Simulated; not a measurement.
# CaPb3 in the AuCu3-type structure

Computed with an electronic-structure code (plane waves, PAW, 420 eV cutoff): PBE, scalar-relativistic, no spin polarisation, 8×8×8 k-mesh, Gaussian smearing of 0.05 eV; PAW files: the program's generated set soft_2.

```
CELL_PARAMETERS angstrom
4.96501 0.00000 0.00000
0.00000 4.96501 0.00000
0.00000 0.00000 4.96501
ATOMIC_POSITIONS crystal
Ca 0.00000 0.00000 0.00000
Pb 0.00000 0.50000 0.50000
Pb 0.50000 0.50000 0.00000
Pb 0.50000 0.00000 0.50000
```

The compound is reported in the structure type of the start.

Path: Γ–X–M–Γ–R–X | R–M, with Γ = (0.000, 0.000, 0.000), X = (0.000, 0.500, 0.000), M = (0.500, 0.500, 0.000), R = (0.500, 0.500, 0.500) in reciprocal vectors of the calculation's cell.

Question: Is it a metal or an insulator, and if it has a gap, where are the band edges on this path?

Answer: A metal: bands cross the Fermi level.

Levels between -3 and 5 eV from the Fermi level at the path's named points:
| point | below E_F (eV) | above E_F (eV) |
| --- | --- | --- |
| Γ | -2.49 -2.49 -2.49 | 1.71 2.08 2.08 2.08 2.37 2.37 2.58 2.58 2.58 4.21 4.21 4.21 |
| X | -1.73 -1.73 -0.69 -0.68 | 0.07 0.07 0.97 2.64 2.93 2.93 3.01 |
| M | -1.03 -0.39 -0.39 | 0.22 0.22 0.50 2.55 2.72 3.32 4.67 4.99 4.99 |
| R |  | 1.19 3.25 3.25 3.42 3.42 3.42 |

No spin–orbit coupling, a notable omission for heavy elements.

Cost: the PBE single point behind this (4 atoms in its input) took 29 s of wall time on 2 threads of Arm Neoverse V1, with a peak memory of 0.55 GiB. Launch command: `dft run input.yaml --threads 2 --pin off --max-ram 2662MiB --backend cpu --events-out ev --progress --plain --runs-dir out`. The host was shared, and the program was a development build.
